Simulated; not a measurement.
Input

```yaml
crystal:
  lattice:
    - [4.1114678927, 0.0, 0.0]
    - [-2.0557339463, 3.5606356419, 0.0]
    - [0.0, 0.0, 2.2101855262]
  atoms:
    - { symbol: Cr, position: [1.0, 0.0, 0.0] }
    - { symbol: Cr, position: [0.3333333333, 0.6666666667, 0.5] }
    - { symbol: Cr, position: [0.6666666667, 0.3333333333, 0.5] }
hamiltonian:
  xc: blyp
  pseudopotentials:
    kind: paw
    paw:
      Cr: "pseudopotentials/Cr.paw"
basis:
  ecutwfc: 420
  fft_grid_basis: typed
kpoints:
  mp_grid: { grid: [10, 10, 15], shift: [0, 0, 0] }
magnetization:
  spin_polarized: false
scf:
  occupations: { method: fermi_dirac, width: 0.1 }
  lower_state_search: "off"
output:
  stress: true
```

and its output:

```
Engine: dft, x86_64-unknown-linux-gnu
Pseudopotentials: kind: paw
Pseudopotential: Cr, paw, valence charge 14, recommended cutoff 420 eV (normal) 
Functional definition: BLYP
  parameter beta = 0.0042
  parameter a = 0.04918
  parameter b = 0.132
  parameter c = 0.2533
  parameter d = 0.349
  exchange = b88_x(beta = beta)
  correlation = lyp_c(a = a, b = b, c = c, d = d)
Crystal: 3 atoms, lattice volume = 32.356 Å³
Basis set: ecut = 420 eV, 631 PW (Γ), exchange–correlation on 60×60×30 points (8 copies of the dense FFT grid, shifted against one another)
Bands: 26, of which v1, the nominal top of the filled ones, is band 21 counted from 1 (20 counted from 0)
Symmetry: 24 space group operations
Space group: P6/mmm (ITA 191), of the structure as read, at distance tolerance 3.2e-5 Å
k-points: 112 of 1500
Non-local potential: Cr, projectors of the file, l = 0: 3, l = 1: 2, l = 2: 3, l = 3: 1
PAW form: soft (Blöchl's): semilocal exchange-correlation on the pseudo side does not see the compensation charge
PAW frozen core: Cr, regenerated for the run's functional, and the local potential with it (the file was generated under x = pbe(κ = 0.804, μ = 0.2195149727645171), c = pbe(β = 0.06672455060314922))
PAW one-centre angular grid: Cr, 590 points (default); XC on 64 Gauss nodes
Initial density: superposition of atomic densities (neutral atoms: chi_scale 0, normalization atom), corrected by the library's trained network
Initial wavefunctions: pseudopotential atomic-orbital guess
Functional: x = b88, c = lyp
SCF iter   1: F=—  HF=-10152.523823 eV  |F-HF|=—  |Δ(HF+E_count)|=         —  Δρ=4.35e-2  dr2=6.78e-1  ethr=1.77e-3  ⟨swp⟩=3.6  Hψ=8968  notcnv=0
SCF iter   2: F=—  HF=-10152.453855 eV  |F-HF|=—  |Δ(HF+E_count)|=   7.00e-2  Δρ=2.24e-2  dr2=2.34e-1  ethr=1.62e-3  ⟨swp⟩=2.0  Hψ=4159  notcnv=0
SCF iter   3: F=—  HF=-10152.437543 eV  |F-HF|=—  |Δ(HF+E_count)|=   1.63e-2  Δρ=5.75e-3  dr2=1.25e-2  ethr=5.56e-4  ⟨swp⟩=1.4  Hψ=3083  notcnv=0
SCF iter   4: F=—  HF=-10152.435918 eV  |F-HF|=—  |Δ(HF+E_count)|=   1.63e-3  Δρ=1.11e-3  dr2=3.18e-4  ethr=2.97e-5  ⟨swp⟩=2.0  Hψ=3879  notcnv=0
SCF iter   5: F=—  HF=-10152.436030 eV  |F-HF|=—  |Δ(HF+E_count)|=   1.12e-4  Δρ=3.96e-4  dr2=3.17e-5  ethr=7.57e-7  ⟨swp⟩=2.0  Hψ=3803  notcnv=0
SCF iter   6: F=—  HF=-10152.436042 eV  |F-HF|=—  |Δ(HF+E_count)|=   1.19e-5  Δρ=1.05e-4  dr2=3.15e-6  ethr=7.54e-8  ⟨swp⟩=2.0  Hψ=3945  notcnv=0
SCF iter   7: F=—  HF=-10152.436041 eV  |F-HF|=—  |Δ(HF+E_count)|=   4.31e-7  Δρ=1.90e-5  dr2=1.17e-7  ethr=7.50e-9  ⟨swp⟩=1.8  Hψ=3130  notcnv=0
SCF iter   8: F=-10152.436041 eV  HF=-10152.436041 eV  |F-HF|=4.44e-10  |Δ(HF+E_count)|=   2.05e-9  Δρ=2.70e-6  dr2=1.88e-9  ethr=2.38e-10  ⟨swp⟩=3.4  Hψ=8278  notcnv=0
SCF 1 converged in 8 iterations: F = -10152.436041 eV  dr2 = 1.88e-9
SCF converged after 8 iterations
Free energy (F): -10152.436041 eV
Harris-Foulkes:  -10152.436041 eV  (|F-HF|=4.44e-10)
Internal energy: -10152.291508 eV  (E = F + TS)
E sigma→0 (E₀):  -10152.363775 eV
Entropy (-TS):   -0.144533 eV (-48.178 meV/atom)
Fermi energy:    21.445699 eV
--- Per-component energies (eV) ---
  E_band       = -342.120544
  E_kinetic    = 1042.812244
  E_local      = -3404.783177  (includes V_loc(G=0)·N_el)
  E_nonlocal   = 243.160168
  E_hartree    = 1517.267923
  E_xc         = -416.904121
  E_vxc        = -530.854398  (∫ρ·V_xc dr)
  E_paw        = -3618.331735  (= ΣΔE_a)
  E_vpaw       = -726.989986  (= ΣTr[D̂ρ^β])
  E_aug_tail   = 0.000928  (compensation charges beyond the density's cutoff)
  E_ewald      = -5515.558109
  E_core_change = 0.044371  (= ΣΔE_core)
  E_smearing   = -0.144533  (= −TS)
  E_closure    = 0.000000  (closes the sum)
  Σ components = -10152.436041   (vs F -10152.436041, Δ=0.00e0)
--- Stress (GPa, compression-positive) ---
       34.625717       0.000000      -0.000000
        0.000000      34.625717       0.000000
       -0.000000       0.000000      38.711615
  P = ⅓ Tr σ = 35.9877 GPa (359.877 kbar)
```

The BLYP equation of state behind this (3 atoms in its input) took 2.5 s of wall time on 2 threads of Intel Xeon Platinum 8259CL (Skylake/Cascade Lake). The host was shared, so the time is rough. The program was a development build.
